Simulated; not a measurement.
**Trial structures of Cd₃O: starts and ends**

These are results of DFT PBE, scalar-relativistic, plane waves, PAW, not measurements. All cells share a 420 eV cutoff and Γ-centred k meshes spaced about 0.3 Å⁻¹ or finer (0.25 for metals, 2π included). No spin polarisation in the final relaxations.

Each guess was relaxed in cell and atoms at zero pressure, within the symmetry of its start. These are static total energies at zero pressure. Coordination counts Cd atoms around O (those within 1.25 times the shortest such distance or 1.15 times the sum of covalent radii, 1.27 where that leaves under three; a plus sign parts nearer from farther groups).

| guess | made from | start group | V start (Å³/atom) | end group | V end (Å³/atom) | coordination at the end | gap on mesh (eV) | E over the lowest end (meV/atom) |
| --- | --- | --- | --- | --- | --- | --- | --- | --- |
| 1 | random cell | Pnnm | 22.7 | ? | ? | ? | ? | ? |
| 2 | a cell proposed by chemical analogy | P6_3/mcm | 19.3 | P6_3/mcm | 19.0 | O 6 | 0 | 71 |
| 3 | a cell proposed by chemical analogy | P4/nmm | 19.3 | P4/nmm | 18.7 | O 6 | 0 | 48 |
| 4 | Zn3Ag type | P-6m2 | 18.9 | P-6m2 | 18.3 | O 6 | 0 | 89 |
| 5 | a cell proposed by chemical analogy | P-3m1 | 19.3 | P-3m1 | 18.5 | O 6 | 0 | 39 |
| 6 | a cell proposed by chemical analogy | P-3m1 | 19.3 | P-3m1 | 18.5 | O 6 | 0 | 0 |

Guess 1 as it starts:

Space group Pnnm (No. 58). a = 4.149 Å, b = 8.029 Å, c = 5.463 Å, α = 90.00°, β = 90.00°, γ = 90.00°
```
atom  site  symmetry       x       y       z
  Cd    4g       ..m  0.3103  0.7593  0.0000
  Cd    2c     ..2/m  0.5000  0.0000  0.5000
   O    2d     ..2/m  0.5000  0.0000  0.0000
```

Q: Fill in the missing row: what does this guess relax into, and where does it rank?

A: It ends in space group Immm (No. 71), with a = 3.270 Å, b = 5.181 Å, c = 9.090 Å, 19.2 Å³/atom and no gap. It lies 138 meV/atom over the lowest end, above guess 4 and so the highest of the set. Counting Cd atoms around O, this end has O 4+2 and the lowest (guess 6) has O 6.

```
Cd O
1.0
    -1.63485    2.59035    4.54488
     1.63485   -2.59035    4.54488
     1.63485    2.59035   -4.54488
Cd O
3 1
Direct
  0.18475 0.18475 0.00000
  0.81525 0.81525 0.00000
  0.50000 0.50000 0.00000
  0.00000 0.50000 0.50000
```

Energies over the elements count from the elements' standard structures at the same level (O₂ as a molecule), with no fitted energy shifts.

Q: Is the lowest end bound against the elements?

A: Yes: its formation energy is −0.46 eV/atom. It lies below the elements, which doesn't yet make it stable against other compounds or structures.

The k mesh leaves some 4 meV/atom of noise in the energy of each metallic cell. Cells relaxed within their symmetry can be saddle points. A lower structure may well exist outside this small set. Some types were kept out of the candidates beforehand, so the set may lack a known form.

All the ends are metallic, as expected for such a cadmium-rich composition: oxygen fills its 2p shell with two electrons per atom, and the remaining Cd valence electrons occupy broad 5s–5p bands. The Immm end, where oxygen has four nearer and two farther Cd neighbours, is the highest, which suggests that weakening two of the six Cd–O contacts costs more than the Cd framework regains.

Sixfold coordination alone doesn't set the order, however, since the other ends share it and still spread over 89 meV/atom. Nor does density, as the most compact end, guess 4, is the second highest. The two P-3m1 ends even agree in volume yet differ by 39 meV/atom, so the difference probably lies in how the oxygen sites are arranged and how the Cd layers stack.

The negative formation energy mainly reflects strong Cd–O bonding. The decisive test would be disproportionation into rocksalt CdO and Cd metal, which is probably favourable, given that CdO is the familiar oxide of divalent cadmium.

Time and hardware: 12 of the runs behind this (inputs of 4 to 8 atoms; 1 unconverged or failed) lasted 8.2 s to 3.3 min of wall time each (median 30 s), on one thread of AMD EPYC 9R45 (Zen 5). Launch command: `dft run input.yaml --threads 1 --pin off --max-ram 2560MiB --backend cpu --events-out ev --progress --plain --runs-dir out`. The hosts were shared, so the times are rough. The program was a development build.
